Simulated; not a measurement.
# N on Pb(111): change of the work function, part 2 of 5

How does N on the hcp site change the work function of Pb(111) as the layer fills?

Plane-wave DFT, PBE, built-in PAW.

So far, work function, upper face (eV): step 2 (the clean slab) 3.75.

### 3. The covered slab, k-mesh 5×5×1, coverage 0.25 ML

System of this step: Pb16N (N/Pb(111)). The cell holds 17 atoms: 16 Pb and 1 N. Its edges and angles: a = 7.000 Å, b = 7.000 Å, c = 27.473 Å, α = 90.0°, β = 90.0°, γ = 60.0°. Vacuum lies along c.

The clean slab as it ended is repeated in the plane and the adsorbate is set on one face; the cell's size fixes the coverage, and the k-mesh shrinks with it to keep the sampling density about even. Adsorbate and upper layers relax, since the dipole depends on the height.

File input.yaml:

```yaml
crystal:
  lattice:
    - [7.0003571338, 1.0e-10, 0.0]
    - [3.5001785668, 6.0624871134, 0.0]
    - [0.0, 0.0, 27.4728205985]
  atoms:
    - { symbol: Pb, position: [0.0, 0.0, 0.3275965046] }
    - { symbol: Pb, position: [0.1666666667, 0.1666666667, 0.4316223662] }
    - { symbol: Pb, position: [0.3333333333, 0.3333333333, 0.5411646506] }
    - { symbol: Pb, position: [0.0, 0.0, 0.6436236228] }
    - { symbol: Pb, position: [0.0, 0.5, 0.3275965046] }
    - { symbol: Pb, position: [0.1666666667, 0.6666666667, 0.4316223662] }
    - { symbol: Pb, position: [0.3333333333, 0.8333333333, 0.5411646506] }
    - { symbol: Pb, position: [0.0, 0.5, 0.6436236228] }
    - { symbol: Pb, position: [0.5, 0.0, 0.3275965046] }
    - { symbol: Pb, position: [0.6666666667, 0.1666666667, 0.4316223662] }
    - { symbol: Pb, position: [0.8333333333, 0.3333333333, 0.5411646506] }
    - { symbol: Pb, position: [0.5, 0.0, 0.6436236228] }
    - { symbol: Pb, position: [0.5, 0.5, 0.3275965046] }
    - { symbol: Pb, position: [0.6666666667, 0.6666666667, 0.4316223662] }
    - { symbol: Pb, position: [0.8333333333, 0.8333333333, 0.5411646506] }
    - { symbol: Pb, position: [0.5, 0.5, 0.6436236228] }
    - { symbol: "N", position: [0.3333333333, 0.3333333333, 0.6724034954] }
kpoints:
  mp_grid: { grid: [5, 5, 1] }
hamiltonian:
  xc: pbe
scf:
  occupations: { method: fermi_dirac, width: 0.1 }
  convergence: { dr2_threshold: 1.0e-08 }
efield:
  axis: 3
  dipole_correction: true
  ramp_position: 0.97
  ramp_width: 0.06
relax:
  f_tol: 0.02
  max_steps: 60
  constraints: [{ sites: [0, 1, 4, 5, 8, 9, 12, 13] }]
output:
  bader: true
  dos: { projected: true, e_range: [-8, 4] }
  write_potential: true
  write_density: true
  volumetric_format: npy
  elf: true
```

The run is started by

```sh
dft run input.yaml --threads 4 --pin off --max-ram 6144MiB --backend cpu --events-out ev --progress --plain --runs-dir out
```

Numbers of over 12 decimals in the logs are rounded to 6 here.

What it wrote:

```text
[...]
Crystal: 17 atoms, lattice volume = 1165.935 Å³
Basis set: ecut = 420 eV, 22825 PW (Γ), exchange–correlation on 96×96×384 points (8 copies of the dense FFT grid, shifted against one another)
Bands: 138, of which v1, the nominal top of the filled ones, is band 115 counted from 1 (114 counted from 0)
Symmetry: 6 space group operations
[...]
k-points: 5 of 25 (time reversal used)
[...]
SCF iter   1: F=—  HF=-190883.085823 eV  |F-HF|=—  |Δ(HF+E_count)|=         —  Δρ=1.42e-3  dr2=5.50e-1  ethr=1.77e-3  p=-0.051 e·Å  D=-7.91e-3 V/Å  ΔV_dip=0.22 eV  dr2_dipole=2.90e-1  V_vac-E_F(+/−)=4.00/3.79 eV  ⟨swp⟩=9.4  Hψ=3422  notcnv=0  defer=2
[...]
SCF iter   8: F=-190883.073277 eV  HF=-190883.073277 eV  |F-HF|=1.50e-8  |Δ(HF+E_count)|=   8.94e-8  Δρ=6.61e-7  dr2=8.16e-9  ethr=4.37e-12  p=-0.069 e·Å  D=-1.07e-2 V/Å  ΔV_dip=0.29 eV  dr2_dipole=7.08e-10  V_vac-E_F(+/−)=4.14/3.84 eV  ⟨swp⟩=17.0  Hψ=5997  notcnv=0
SCF 1 converged in 8 iterations: F = -190883.073277 eV  dr2 = 8.16e-9
[...]
relax step   1: F+E_penalty+E_count = -190883.07327712 eV  Δ(F+E_penalty+E_count) = +0.000e0 eV  max|allowed force component| = 7.099e-1 eV/Å  Δτ_max = 0.0000 Å  (8 SCF iters, accepted)
[...]
SCF iter   8: F=-190883.233807 eV  HF=-190883.233807 eV  |F-HF|=1.71e-8  |Δ(HF+E_count)|=   6.55e-8  Δρ=6.16e-7  dr2=5.33e-9  ethr=4.37e-12  p=-0.079 e·Å  D=-1.22e-2 V/Å  ΔV_dip=0.33 eV  dr2_dipole=2.69e-11  V_vac-E_F(+/−)=4.16/3.83 eV  ⟨swp⟩=14.2  Hψ=5466  notcnv=0
SCF 2 converged in 8 iterations: F = -190883.233807 eV  dr2 = 5.33e-9
[...]
relax step   2: F+E_penalty+E_count = -190883.23380719 eV  Δ(F+E_penalty+E_count) = -1.605e-1 eV  max|allowed force component| = 4.989e-1 eV/Å  Δτ_max = 0.1930 Å  (8 SCF iters, accepted)
SCF iter   1: F=—  HF=-190883.287586 eV  |F-HF|=—  |Δ(HF+E_count)|=         —  Δρ=1.16e-3  dr2=2.98e-2  ethr=4.86e-5  p=-0.079 e·Å  D=-1.22e-2 V/Å  ΔV_dip=0.33 eV  dr2_dipole=3.81e-3  V_vac-E_F(+/−)=4.15/3.82 eV  ⟨swp⟩=6.0  Hψ=1984  notcnv=0  defer=13
[...]
SCF iter   8: F=-190883.281097 eV  HF=-190883.281097 eV  |F-HF|=2.53e-9  |Δ(HF+E_count)|=   3.89e-8  Δρ=3.08e-7  dr2=1.69e-9  ethr=4.37e-12  p=-0.079 e·Å  D=-1.22e-2 V/Å  ΔV_dip=0.34 eV  dr2_dipole=1.89e-11  V_vac-E_F(+/−)=4.16/3.83 eV  ⟨swp⟩=15.0  Hψ=5070  notcnv=0
SCF 3 converged in 8 iterations: F = -190883.281097 eV  dr2 = 1.69e-9
[...]
relax step   3: F+E_penalty+E_count = -190883.28109674 eV  Δ(F+E_penalty+E_count) = -4.729e-2 eV  max|allowed force component| = 1.264e-1 eV/Å  Δτ_max = 0.0589 Å  (8 SCF iters, accepted)
[...]
relax step   4: F+E_penalty+E_count = -190883.28366647 eV  Δ(F+E_penalty+E_count) = -2.570e-3 eV  max|allowed force component| = 1.385e-1 eV/Å  Δτ_max = 0.1328 Å  (8 SCF iters, accepted)
[...]
relax step   5: F+E_penalty+E_count = -190883.29012942 eV  Δ(F+E_penalty+E_count) = -6.463e-3 eV  max|allowed force component| = 5.251e-2 eV/Å  Δτ_max = 0.0724 Å  (7 SCF iters, accepted)
SCF iter   1: F=—  HF=-190883.290977 eV  |F-HF|=—  |Δ(HF+E_count)|=         —  Δρ=3.91e-4  dr2=2.68e-3  ethr=2.30e-6  p=-0.084 e·Å  D=-1.30e-2 V/Å  ΔV_dip=0.36 eV  dr2_dipole=9.59e-5  V_vac-E_F(+/−)=4.18/3.82 eV  ⟨swp⟩=3.0  Hψ=1619  notcnv=0  defer=14
[...]
SCF iter   6: F=-190883.290628 eV  HF=-190883.290628 eV  |F-HF|=4.98e-9  |Δ(HF+E_count)|=   1.25e-7  Δρ=6.47e-7  dr2=8.61e-9  ethr=4.37e-12  p=-0.089 e·Å  D=-1.39e-2 V/Å  ΔV_dip=0.38 eV  dr2_dipole=1.10e-10  V_vac-E_F(+/−)=4.20/3.82 eV  ⟨swp⟩=14.2  Hψ=5259  notcnv=0
SCF 6 converged in 6 iterations: F = -190883.290628 eV  dr2 = 8.61e-9
relax step   6: F+E_penalty+E_count = -190883.29062827 eV  Δ(F+E_penalty+E_count) = -4.988e-4 eV  max|allowed force component| = 6.535e-3 eV/Å  Δτ_max = 0.0196 Å  (6 SCF iters, accepted)
NSCF: frozen V_eff on 5 k-points
[...]
WARN: The output density's exchange-correlation potential varies sharply where the density is thin. Do not read a vacuum level from v_tot or v_xc, or from such a field of the output density. On a cell that repeats whose density bears no net charge and no dipole along the vacuum's axis use v_es (v_loc + v_h of the components); under efield.dipole_correction with no amplitude use v_es + v_field, which holds any externa [...]
SCF converged after 6 iterations
Free energy (F): -190883.290628 eV
[...]
Internal energy: -190883.022052 eV  (E = F + TS)
E sigma→0 (E₀):  -190883.156340 eV
Entropy (-TS):   -0.268576 eV (-15.799 meV/atom)
Fermi energy:    2.284839 eV
Dipole field:    D = -0.013855 V/Å  (p = -0.089270 e·Å, saw-weighted, corrected)
Work function:   Φ+ = 4.1991 eV   Φ− = 3.8184 eV
[...]
--- Forces (eV/Å), atoms counted from 1 ---
  atom   1  Pb    -0.00000000     0.00000000    -0.04414609
  atom   2  Pb    -0.02337237    -0.01349404    -0.00089794
  atom   3  Pb     0.00000000     0.00000000    -0.00437971
  atom   4  Pb    -0.00000000     0.00000000     0.00453356
  atom   5  Pb    -0.06610889     0.03816799     0.03571437
  atom   6  Pb    -0.00000000     0.02698808    -0.00089794
  atom   7  Pb     0.00565917    -0.00326732    -0.00129320
  atom   8  Pb     0.00247947    -0.00143152     0.00357710
  atom   9  Pb     0.00000000    -0.07633597     0.03571437
  atom  10  Pb     0.02337237    -0.01349404    -0.00089794
  atom  11  Pb    -0.00000000     0.00653464    -0.00129320
  atom  12  Pb    -0.00000000     0.00286305     0.00357710
  atom  13  Pb     0.06610889     0.03816799     0.03571437
  atom  14  Pb     0.00000000     0.00000000    -0.06207119
  atom  15  Pb    -0.00565917    -0.00326732    -0.00129320
  atom  16  Pb    -0.00247947    -0.00143152     0.00357710
  atom  17  N     -0.00000000    -0.00000000    -0.00527500
  max |Σ_I F_I| component: 3.75e-5 eV/Å
--- Band table (eV; the first three rows and the last of 5) ---
  k-point 0: bands = [... 111 lower, 1.4665, 1.4665, 2.7278, 3.2092, 3.2092, 3.2171, 3.4646, 3.4914, ... 19 higher]
  k-point 1: bands = [... 111 lower, 1.4022, 1.5875, 2.2140, 2.6025, 2.8861, 3.3127, 3.4492, 3.6618, ... 19 higher]
  k-point 2: bands = [... 111 lower, 1.6937, 1.8267, 2.1232, 2.2595, 2.6678, 2.9818, 3.0140, 3.0218, ... 19 higher]
  k-point 4: bands = [... 111 lower, 1.7437, 2.0426, 2.0922, 2.3126, 2.4558, 2.5950, 2.7288, 2.8497, ... 19 higher]
--- Relaxed structure (6 steps of the walk, 6 accepted, 0 SCFs on fresh bases) ---
  F+E_penalty+E_count = -190883.29062827 eV   max|allowed force component| = 6.535e-3 eV/Å
  atoms:
    - { symbol: Pb, position: [1.3061447348317426e-17, 1.3061447348317429e-17, 0.3275965046] }
    - { symbol: Pb, position: [0.166667, 0.166667, 0.4316223662] }
    - { symbol: Pb, position: [0.333333, 0.333333, 0.533719] }
    - { symbol: Pb, position: [1.3061447348317424e-17, 1.3061447348317433e-17, 0.642689] }
    - { symbol: Pb, position: [0.0, 0.500000, 0.3275965046] }
    - { symbol: Pb, position: [0.166667, 0.666667, 0.4316223662] }
    - { symbol: Pb, position: [0.328231, 0.835884, 0.541567] }
    - { symbol: Pb, position: [-0.00433245, 0.502166, 0.651164] }
    - { symbol: Pb, position: [0.5, 1.3061447348721322e-17, 0.3275965046] }
    - { symbol: Pb, position: [0.666667, 0.166667, 0.4316223662] }
    - { symbol: Pb, position: [0.835884, 0.328231, 0.541567] }
    - { symbol: Pb, position: [0.502166, -0.00433245, 0.651164] }
    - { symbol: Pb, position: [0.500000, 0.500000, 0.3275965046] }
    - { symbol: Pb, position: [0.666667, 0.666667, 0.4316223662] }
    - { symbol: Pb, position: [0.835884, 0.835884, 0.541567] }
    - { symbol: Pb, position: [0.502166, 0.502166, 0.651164] }
    - { symbol: N, position: [0.333333, 0.333333, 0.682284] }
--- Bader charges: 17 sites ---
  site symbol  charge [e]  shift [e]
     0     Pb      0.0040     0.0000
     1     Pb     -0.0062     0.0000
     2     Pb     -0.0181     0.0000
     3     Pb     -0.1210     0.0000
     4     Pb     -0.0009     0.0000
     5     Pb     -0.0062     0.0000
     6     Pb      0.0074     0.0000
     7     Pb      0.4387     0.0003
     8     Pb     -0.0009     0.0000
     9     Pb     -0.0062     0.0000
    10     Pb      0.0074     0.0000
    11     Pb      0.4387     0.0003
    12     Pb     -0.0009     0.0000
    13     Pb      0.0047     0.0000
    14     Pb      0.0074     0.0000
    15     Pb      0.4387     0.0003
    16      N     -1.1866     0.0008
  estimated error of the sums over rays = 4.3e-4 e
```

Wall time 7.1 min (4 threads of Arm Neoverse N1, shared host); peak memory 3.4 GiB; 21 min of CPU time.

This run has no spin polarisation although its electron count is odd.

The steps of the relaxation:

```csv
step,energy less that of the first step (eV),largest force component (eV/Å)
1,0.0000,0.7099
2,-0.1605,0.4989
3,-0.2078,0.1264
4,-0.2104,0.1385
5,-0.2169,0.0525
6,-0.2174,0.0065
```

The run keeps the 6 symmetry operations that it works with, so distortions that break them were not tested.

The atoms that moved most (Å):

```csv
atom,dx,dy,dz,length
N17,0.000,0.000,0.271,0.271
Pb16,0.023,0.013,0.207,0.209
Pb12,0.000,-0.026,0.207,0.209
Pb8,-0.023,0.013,0.207,0.209
Pb3,0.000,0.000,-0.205,0.205
Pb15,0.027,0.015,0.011,0.033
Pb7,-0.027,0.015,0.011,0.033
Pb11,0.000,-0.031,0.011,0.033
```

Final coordinates:

```cif
data_structure
_symmetry_space_group_name_H-M 'P 1'
_symmetry_Int_Tables_number 1
_cell_length_a 7.0004
_cell_length_b 7.0004
_cell_length_c 27.4728
_cell_angle_alpha 90.000
_cell_angle_beta 90.000
_cell_angle_gamma 60.000
_cell_volume 1165.93
loop_
_atom_site_label
_atom_site_type_symbol
_atom_site_fract_x
_atom_site_fract_y
_atom_site_fract_z
_atom_site_occupancy
Pb1 Pb 0.00000 0.00000 0.32760 1
Pb2 Pb 0.16667 0.16667 0.43162 1
Pb3 Pb 0.33333 0.33333 0.53372 1
Pb4 Pb 0.00000 0.00000 0.64269 1
Pb5 Pb 0.00000 0.50000 0.32760 1
Pb6 Pb 0.16667 0.66667 0.43162 1
Pb7 Pb 0.32823 0.83588 0.54157 1
Pb8 Pb 0.99567 0.50217 0.65116 1
Pb9 Pb 0.50000 0.00000 0.32760 1
Pb10 Pb 0.66667 0.16667 0.43162 1
Pb11 Pb 0.83588 0.32823 0.54157 1
Pb12 Pb 0.50217 0.99567 0.65116 1
Pb13 Pb 0.50000 0.50000 0.32760 1
Pb14 Pb 0.66667 0.66667 0.43162 1
Pb15 Pb 0.83588 0.83588 0.54157 1
Pb16 Pb 0.50217 0.50217 0.65116 1
N17 N 0.33333 0.33333 0.68228 1
```

Numbers from this step:

| Item | Value |
| --- | --- |
| energy at zero smearing | -190883.1563 eV |
| work function, upper face | 4.199 eV |
| work function, lower face | 3.818 eV |
| dipole along the normal | -0.08927 e·Å |
| step between the vacuum levels | 0.3806 eV |

Running mean over 2.858 Å of the planar mean; the ramp of the sawtooth is left out. Table of electron's electrostatic potential energy less the Fermi level by z:

z (Å), electron's electrostatic potential energy less the Fermi level (eV) and a bar from the least value:
```
      3.5       3.82 #############################
      4.0       3.82 #############################
      4.5       3.81 #############################
      5.0       3.80 #############################
      5.5       3.77 #############################
      6.0       3.66 ############################
      6.5       3.30 ###########################
      7.0       1.99 #######################
      7.5      -0.52 ################
      8.0      -3.15 ########
      8.5      -4.86 ##
      9.0      -5.34 #
      9.5      -5.43 #
     10.0      -5.45 #
     10.5      -5.46 #
     11.0      -5.46 #
     11.5      -5.44 #
     12.0      -5.40 #
     12.5      -5.24 #
     13.0      -4.95 ##
     13.5      -4.91 ##
     14.0      -5.08 ##
     14.5      -5.38 #
     15.0      -5.40 #
     15.5      -5.15 ##
     16.0      -4.77 ###
     16.5      -4.70 ###
     17.0      -5.02 ##
     17.5      -5.63 
     18.0      -5.67 
     18.5      -4.84 ###
     19.0      -2.65 #########
     19.5       0.08 #################
     20.0       2.48 #########################
     20.5       3.71 #############################
     21.0       4.08 ##############################
     21.5       4.17 ##############################
     22.0       4.19 ##############################
     22.5       4.20 ##############################
     23.0       4.20 ##############################
     23.5       4.20 ##############################
     24.0       4.20 ##############################
```

The density of states has structure finer than the step of the table below, so its rows give means over 0.5 eV, whole bins alone (the curve runs from -8 to 1.98 eV). Peaks (eV: height): -7.94: 29.8, -7.34: 32.0, -3.28: 24.8, -1.86: 24.8, -0.54: 31.8, 1.17: 27.0, 1.86: 33.9.

The density of states by energy, zero at the Fermi level; means over each step:

```csv
energy (eV),density of states (states/eV a cell)
-7.5,10.6
-7.0,8.92
-6.5,4.34
-6.0,0
-5.5,0
-5.0,0
-4.5,0
-4.0,0
-3.5,5.36
-3.0,5.90
-2.5,12.5
-2.0,13.1
-1.5,9.43
-1.0,8.68
-0.5,9.39
0.0,8.91
0.5,8.48
1.0,12.2
1.5,12.1
```

Projected DOS per atom over height of the atomic layer and energy from the Fermi level. Layers: Pb4 Pb4 Pb4 Pb4 N from below.

Ten even steps from '0' (0.00 states/eV) to '9' (1.65 states/eV), each cell a mean:
```
54441
54442
42342
32221
43321
32334
22245
43323
44328
45538
22325
11239
00000
00000
00000
00000
00000
00000
00011
44332
44431
33242
```
Columns: height of the atomic layer (Å) from 9 to 18.7 (not evenly spaced); rows upwards: energy from the Fermi level (eV) from -7.96 to 1.95.

Valence density in the ca plane at fractional y = 0.328, with atoms of Pb and N within 0.2 Å of it. It is the smooth field of the valence electrons, not physical close to the nuclei.

Ten steps, logarithmic in the rise over the least value, from '0' (0.00 × 1e0 e/Å³) to '9' (9.06 × 1e0 e/Å³), each cell a mean:
```
11122221112455432112222100000000000000000000
11111111124688742111111100000000000000000000
00111111124799853111111100000000000000000000
00111111124799853111111100000000000000000000
11112211123577642111111100000000000000000000
11123321112344421112222110000000000000000000
11234432111222211112333210000000000000000000
11234432111111111112343210000000000000000000
11234432111222111112333211000000000000000000
11223322122343211112233331100000000000000000
11112211124676421111234553100000000000000000
11111111236898632111246775210000000000000000
00111111236899742111247775310000000000000000
11111111235788631111246764200000000000000000
11122221124565421111234543100000000000000000
11233322112333211112233321000000000000000000
11234432111122111112333210000000000000000000
11234432111111111112343210000000000000000000
11233332111233211112333210000000000000000000
```
Columns run along c (16.0 Å, from fractional 0.38 to 0.96 of the cell), rows up along a (7.0 Å). Atoms in or near the plane, at fractional coordinates: Pb at (0.53, 0.33), Pb at (0.54, 0.84), N at (0.68, 0.33).

ELF in the ca plane at fractional y = 0.328, with atoms of Pb and N within 0.2 Å of it. It is the smooth field of the valence electrons, not physical close to the nuclei.

Ten even steps from '0' (0.00) to '9' (0.86), each cell a mean:
```
22233332223444433223333321000000000000000000
11122222234421343222222211000000000000000000
11112222234300143222222111000000000000000000
11112222234300243222222211000000000000000000
11223322234432443222333221000000000000000000
22333332223444433223333321000000000000000000
22344443222333322233444321000000000000000000
22344443212222222233443321000000000000000000
22344443222333321123332221100000000000000000
22333333223444432112223555321000000000000000
11223332234434442111357898742100000000000000
11112222344101443112478689863100000000000000
11111222343000343112587269963100000000000000
11122222334212443112478789853100000000000000
22233332234444442111246887632000000000000000
22334433223344332112223444210000000000000000
22344443222233221223333221100000000000000000
22344443212222222233443321000000000000000000
22334443222333332233344321000000000000000000
```
Columns run along c (16.0 Å, from fractional 0.38 to 0.96 of the cell), rows up along a (7.0 Å). Atoms in or near the plane, at fractional coordinates: Pb at (0.53, 0.33), Pb at (0.54, 0.84), N at (0.68, 0.33).

Electrostatic potential energy in the ca plane at fractional y = 0.328, with atoms of Pb and N within 0.2 Å of it. With pseudopotentials it is smooth inside the atoms' cores, unlike the true potential.

Ten even steps from '0' (-36 eV) to '9' (7 eV), each cell a mean:
```
99988889998521478998888999999999999999999999
99999999986000048999999999999999999999999999
99999999984022027999999999999999999999999999
99999999984012027999999999999999999999999999
99998899986200158999989999999999999999999999
99887789998644588998888899999999999999999999
99876678999888899998767899999999999999999999
98864478999999999987656899999999999999999999
99875578999888999988767899999999999999999999
99887788988656789998888899999999999999999999
99998899984000479999987579999999999999999999
99999999861010068999982007999999999999999999
99999999860031058999971005999999999999999999
99999999872000168999984128999999999999999999
99988889986212589999888789999999999999999999
99877788998767899998878899999999999999999999
99865578999888999988667899999999999999999999
99864478999988999987656899999999999999999999
99876678999877889998777899999999999999999999
```
Columns run along c (16.0 Å, from fractional 0.38 to 0.96 of the cell; values clipped at the 3rd and 97th percentile), rows up along a (7.0 Å). Atoms in or near the plane, at fractional coordinates: Pb at (0.53, 0.33), Pb at (0.54, 0.84), N at (0.68, 0.33).

The relaxation took 6 steps and lowered the energy by 0.22 eV; the largest force on the free atoms ends at 0.0065 eV/Å.

By hand: a sheet of dipoles makes a step −p/(ε₀A) in the electron's potential. With e/ε₀ = 180.95 V·Å, p = -0.08927 e·Å and A = 42.44 Å², that is −180.95 × (-0.08927) / 42.44 = +0.381 eV, and the two vacuum levels of the run differ by +0.381 eV.

The covered face has 4.20 eV, +0.45 eV against the clean one; the bare back face has moved by +0.08 eV, a measure of how thin the slab is.

(Part 2 of 5 ends here.)

[Logs are printed without paths, hosts, clocks, repeated set-up lines and the standing remarks that a program may print on its own settings, such as how far it seeks lower states.]

[Hosts, paths, dates, database ids (printed as entryN), source tags and the programs' standing remarks are cut or masked in the printed files.]

[Maps of the electrostatic potential energy from the program leave out the sawtooth potential of an applied field or a dipole correction, so their vacuum need not be flat; planar profiles and work functions include it.]

[The density of states shown here was stored with 400 of the rows of the run's finer table, so its peaks can read low, often by over a quarter, or be missed, and its means over a window can be off by a tenth or more.]
